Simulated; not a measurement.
This Co₃Si₄Ni structure is the end of a relaxation. The cell was found from a structure generator's guess, not taken from experiment.

Method: DFT PBE, scalar-relativistic, plane waves, PAW. Cutoff 420 eV, Γ-centred mesh, Gaussian smearing, collinear spin.

```
CELL_PARAMETERS angstrom
2.82646 0.00000 0.00000
0.00000 6.73977 0.00000
0.00000 0.00000 4.76985
ATOMIC_POSITIONS crystal
Co 0.50000 0.24863 0.33519
Co 0.50000 0.75137 0.33519
Co 0.00000 0.50000 0.66476
Si 0.50000 0.25314 0.84162
Si 0.50000 0.74686 0.84162
Si 0.00000 0.00000 0.15869
Si 0.00000 0.50000 0.16090
Ni 0.00000 0.00000 0.66202
```

Formation energies are uncorrected and refer to the elements' standard structures at the same level.

Task: What space group does it have?

Result: Pmm2 (No. 25). Conventional cell: a = 2.826 Å, b = 6.740 Å, c = 4.770 Å. Co on a site of symmetry m is surrounded by 6 Si at 2.35–2.42 Å, 2 Ni at 2.69 Å and 4 Co at 2.71–2.83 Å; around Co on a site of symmetry mm2 lie 6 Si at 2.34–2.40 Å and 6 Co at 2.71–2.83 Å; Si on a site of symmetry m is surrounded by 4 Co at 2.34–2.42 Å, 2 Ni at 2.38 Å and 6 Si at 2.66–2.83 Å; Ni is surrounded by 6 Si at 2.37–2.40 Å, 4 Co at 2.69 Å and 2 Ni at 2.83 Å; 2 more sites not described.

Task: What is its formation energy per atom?

Result: −0.44 eV/atom. It lies below the elements, which doesn't yet make it stable against other compounds or structures.

Task: Is it a metal?

Result: Yes, bands cross the Fermi level on the 14×6×8 mesh.

Task: Which magnetic moments does it keep?

Result: 0.16 μB per atom net, the space between the atoms included; by site: Co 0.4 (×2), 0.5 μB.

The last run used collinear spin, a 14×6×8 mesh (in the run's order of axes) for its 8-atom cell and Gaussian smearing of 0.10 eV. The magnetic state reached may not be the lowest. Symmetry constrained the relaxation, so the result can be a saddle point.

Wall-clock times with 8 atoms in the input, where recorded: PBE single point, 41 s; PBE cell relaxation (2 runs), 3.1 to 8.2 min each. They ran on 4 threads of Intel Xeon at 2.5 GHz (Skylake/Cascade Lake). Launch command: `dft run input.yaml --threads 4 --pin off --max-ram 8192MiB --backend cpu --events-out ev --progress --plain --runs-dir out`. This isn't a like-for-like benchmark. The hosts were shared with other jobs. The program was a development build.
